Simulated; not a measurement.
The elements of this relaxed trial crystal are hidden behind letters.

```
lattice vectors (Å)
  -1.4922    1.4922   10.7204
   1.4922   -1.4922   10.7204
   1.4922    1.4922  -10.7204
fractional positions
X 0.5935 0.5935 0.0000
X 0.1977 0.1977 0.0000
X 0.4065 0.4065 0.0000
X 0.8023 0.8023 0.0000
Z 0.1455 0.6455 0.5000
Z 0.3545 0.8545 0.5000
Z 0.7500 0.2500 0.5000
Z 0.0000 0.0000 0.0000
Z 0.9590 0.4590 0.5000
Z 0.5410 0.0410 0.5000
```

These are results of DFT PBE, scalar-relativistic, plane waves, PAW, not measurements. The final run on the 10-atom cell used 420 eV, a Γ-centred 12×12×12 mesh, 0.02 eV smearing and no spin polarisation.

```
Space group                                  : I-4m2 (No. 119)
Conventional cell                            : a = 2.984 Å, c = 21.441 Å
Volume per atom                              : 9.55 Å³
Density                                      : 3.21 g/cm³
Energy over the elements                     : +0.149 eV/atom
Gap on the 12×12×12 mesh of the 10-atom cell : 1.17 eV
```

Energies are uncorrected and count from the elements' standard states at the same level.

Q: X is a p-block element of period 3 and Z is a p-block element of period 2. Which elements are they?

A: X = Si, Z = C, so the formula is Si2C3. Density times volume gives a mean mass of 3.21 × 9.55/1.6605 = 18.5 u per atom, and this set has 18.4 u. Among the elements that the hints allow, noble gases aside, only these give it. Si on its first site has 4 C at 1.86–1.87 Å; Si on its second site has 4 C at 1.87 Å; C on a site of symmetry 2mm has 4 Si at 1.86–1.87 Å; 3 more sites not described.

Kohn–Sham gaps at this level usually fall short of measured ones. A later test with randomly moved atoms came back to the same energy, though modes that don't fit the test's cell weren't probed.

Timing: of two of the runs behind this (PBE cell relaxation; inputs of 10 atoms), the shorter took 82 s of wall time and the longer 2.9 min, on one thread of Arm Neoverse V2. Launch command: `dft run input.yaml --threads 1 --pin off --max-ram 2560MiB --backend cpu --events-out ev --progress --plain --runs-dir out`. The hosts were shared with other jobs. The program was a development build.
